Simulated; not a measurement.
An input:

```yaml
crystal:
  lattice:
    - [-2.5703463761, 2.1169843141, 1.8890105313]
    - [2.1169843141, -2.5703463761, 1.8890105313]
    - [4.8424685074, 4.8424685074, -2.7193439784]
  atoms:
    - { symbol: Ca, position: [0.9579646699, 0.0420353301, 1.0] }
    - { symbol: Ca, position: [0.7920353301, 0.2079646699, 0.5] }
hamiltonian:
  xc: r2scan
  pseudopotentials:
    kind: paw
    paw:
      Ca: "pseudopotentials/Ca.paw"
basis:
  ecutwfc: 500
  fft_grid_basis: typed
kpoints:
  mp_grid: { grid: [12, 12, 6], shift: [0, 0, 0] }
magnetization:
  spin_polarized: false
scf:
  occupations: { method: fermi_dirac, width: 0.1 }
  lower_state_search: "off"
output:
  stress: true
```

Output

```
Engine: dft, x86_64-unknown-linux-gnu
Pseudopotentials: kind: paw
Pseudopotential: Ca, paw, valence charge 10, recommended cutoff 500 eV (meta_gga) 
Functional definition: r2SCAN
  parameter k0 = 0.174
  parameter k1 = 0.065
  parameter a1 = 4.9479
  exchange = r2scan_x(k0 = k0, k1 = k1, a1 = a1)
  correlation = r2scan_c
Crystal: 2 atoms, lattice volume = 79.976 Å³
Basis set: ecut = 500 eV, 1991 PW (Γ), exchange–correlation on 120×120×216 points (64 copies of the dense FFT grid, shifted against one another)
Bands: 14, of which v1, the nominal top of the filled ones, is band 10 counted from 1 (9 counted from 0)
Symmetry: 4 space group operations
Space group: C2/c (ITA 15), of the structure as read, at distance tolerance 4.3e-5 Å
k-points: 242 of 864
Non-local potential: Ca, projectors of the file, l = 0: 3, l = 1: 2, l = 2: 2
PAW form: soft (Blöchl's): semilocal exchange-correlation on the pseudo side does not see the compensation charge
PAW frozen core: Ca, regenerated for the run's functional (the file was generated under x = pbe(κ = 0.804, μ = 0.2195149727645171), c = pbe(β = 0.06672455060314922))
PAW one-centre angular grid: Ca, 302 points (default); XC on 160 Gauss nodes
Initial density: superposition of atomic densities (neutral atoms: chi_scale 0, normalization atom), corrected by the library's trained network
Initial wavefunctions: pseudopotential atomic-orbital guess
Functional: x = r2scan, c = r2scan; τ floored in thin density (d = 2e-4 eV/Å³)
SCF iter   1: F=-3643.329101 eV  HF=-3643.295148 eV  |F-HF|=3.40e-2  |Δ(HF+E_count)|=         —  Δρ=4.70e-3  dr2=2.00e-2  dr2_τ=2.66e-3  ethr=1.77e-3  ⟨swp⟩=7.7  Hψ=52139  notcnv=0
automatic band count: the SCF goes on with 18 bands, as 14 were too few: the levels above may hold too much charge
SCF iter   2: F=-3643.336018 eV  HF=-3643.338355 eV  |F-HF|=2.34e-3  |Δ(HF+E_count)|=   4.32e-2  Δρ=2.60e-3  dr2=7.73e-3  dr2_τ=1.28e-4  ethr=9.99e-5  ⟨swp⟩=2.7  Hψ=11209  notcnv=0  defer=11
SCF iter   3: F=-3643.337489 eV  HF=-3643.337621 eV  |F-HF|=1.32e-4  |Δ(HF+E_count)|=   7.33e-4  Δρ=6.74e-4  dr2=7.69e-4  dr2_τ=3.42e-5  ethr=3.86e-5  ⟨swp⟩=3.0  Hψ=9176  notcnv=0  defer=11
SCF iter   4: F=-3643.337591 eV  HF=-3643.337587 eV  |F-HF|=4.57e-6  |Δ(HF+E_count)|=   3.45e-5  Δρ=1.35e-4  dr2=6.79e-6  dr2_τ=1.99e-6  ethr=3.85e-6  ⟨swp⟩=3.0  Hψ=7895  notcnv=0  defer=11
SCF iter   5: F=-3643.337594 eV  HF=-3643.337593 eV  |F-HF|=5.28e-7  |Δ(HF+E_count)|=   6.57e-6  Δρ=1.95e-5  dr2=2.46e-7  dr2_τ=5.31e-8  ethr=3.40e-8  ⟨swp⟩=2.0  Hψ=6830  notcnv=0  defer=11
SCF iter   6: F=-3643.337594 eV  HF=-3643.337594 eV  |F-HF|=5.27e-9  |Δ(HF+E_count)|=   5.83e-7  Δρ=4.24e-6  dr2=1.32e-8  dr2_τ=1.22e-9  ethr=5.00e-10  ⟨swp⟩=4.1  Hψ=12561  notcnv=0
SCF 1 converged in 6 iterations: F = -3643.337594 eV  dr2 = 1.32e-8
SCF converged after 6 iterations
Free energy (F): -3643.337594 eV
Harris-Foulkes:  -3643.337594 eV  (|F-HF|=5.27e-9)
Internal energy: -3643.258833 eV  (E = F + TS)
E sigma→0 (E₀):  -3643.298214 eV
Entropy (-TS):   -0.078761 eV (-39.380 meV/atom)
Fermi energy:    5.410972 eV
--- Per-component energies (eV) ---
  E_band       = -357.823170
  E_kinetic    = 551.541642
  E_local      = -1660.618394  (includes V_loc(G=0)·N_el)
  E_nonlocal   = 126.540079
  E_hartree    = 553.564679
  E_xc         = -270.228955
  E_vxc        = -383.149195  (∫ρ·V_xc dr)
  E_paw        = -1727.440046  (= ΣΔE_a)
  E_vpaw       = -122.414967  (= ΣTr[D̂ρ^β])
  E_aug_tail   = -0.000009  (compensation charges beyond the density's cutoff)
  E_vtau       = 23.149592  (kinetic-family band-sum trace: ∫τ·v_τ [+ j·A + Jᵃ·Aᵃ] dr)
  E_ewald      = -1216.176500
  E_core_change = -0.441331  (= ΣΔE_core)
  E_smearing   = -0.078761  (= −TS)
  E_closure    = 0.000000  (closes the sum)
  Σ components = -3643.337594   (vs F -3643.337594, Δ=0.00e0)
--- Stress (GPa, compression-positive) ---
        1.708255       0.038816       0.008225
        0.038816       1.708255       0.008225
        0.008225       0.008225       1.651259
  P = ⅓ Tr σ = 1.6893 GPa (16.893 kbar)
```

Command:

```sh
dft run input.yaml --threads 1 --pin off --max-ram 3584MiB --backend cpu --events-out ev --progress --plain --runs-dir out
```

On 1 thread of Intel(R) Xeon(R) Platinum 8259CL CPU @ 2.50GHz (Skylake/Cascade Lake) (shared host) this took about 53 s of wall time and 53 s of CPU time.
